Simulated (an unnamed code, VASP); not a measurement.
## Two plane-wave programs on C4F

```
CELL_PARAMETERS angstrom
4.93144 0.00000 0.00000
-2.46572 4.27075 0.00000
0.00000 0.00000 18.00000
ATOMIC_POSITIONS crystal
C 0.16667 0.33333 0.22222
C 0.16667 0.83333 0.22222
C 0.66667 0.33333 0.22222
C 0.66667 0.83333 0.22222
C 0.33333 0.16667 0.22222
C 0.33333 0.66667 0.22222
C 0.83333 0.16667 0.22222
C 0.83333 0.66667 0.22222
F 0.26356 0.50000 0.26667
F 0.73644 0.50000 0.26667
```

Alike in both runs: task single point; functional PBE; dispersion D3(BJ); k mesh 6 × 6 × 1; occupations gaussian, width 0.1 eV; no spin polarisation.

|  | VASP | unnamed code |
| --- | --- | --- |
| version | VASP 6.6.1 | unnamed code |
| potentials or method | VASP PAW PBE potentials, release 64 (C, F) | scalar-relativistic, plane waves, PAW |
| plane-wave cutoff (eV) | 520 | 420 |
| valence electrons in the cell | 46 | 46 |

```csv
,VASP,unnamed code,unnamed code less VASP
gap on the k mesh at the Fermi level (eV),none,none,-
rms of the force components (eV/Å),19.751,18.529,-1.2220
"work function, face that differs most (eV)",1.92,1.89,-0.035
```

Atom by atom the forces differ by 1.232 eV/Å (rms over components). A gap of «none» marks a metal or a gap that the smearing closes. The functional is the same, so the differences come from potentials, cutoffs and numerics.

Caveats: the standard files for N, O and F lose accuracy on very short bonds.

Cost of the runs:

|  | VASP | unnamed code |
| --- | --- | --- |
| wall time | not given | 13 s |
| run on | 1 core | 1 thread |
| processor | AMD EPYC 9R45 (Zen 5) | Arm Neoverse V1 |
| launch command | `mpirun -np 1 vasp_std > vasp.out` | `dft run input.yaml --threads 1 --pin off --max-ram 3072MiB --backend cpu --events-out ev --progress --plain --runs-dir out` |

Each run was timed once on a host shared with other jobs, which can slow it. A run may also have computed things that aren't shown. The unnamed code was a development build. These times show the scale of the cost.
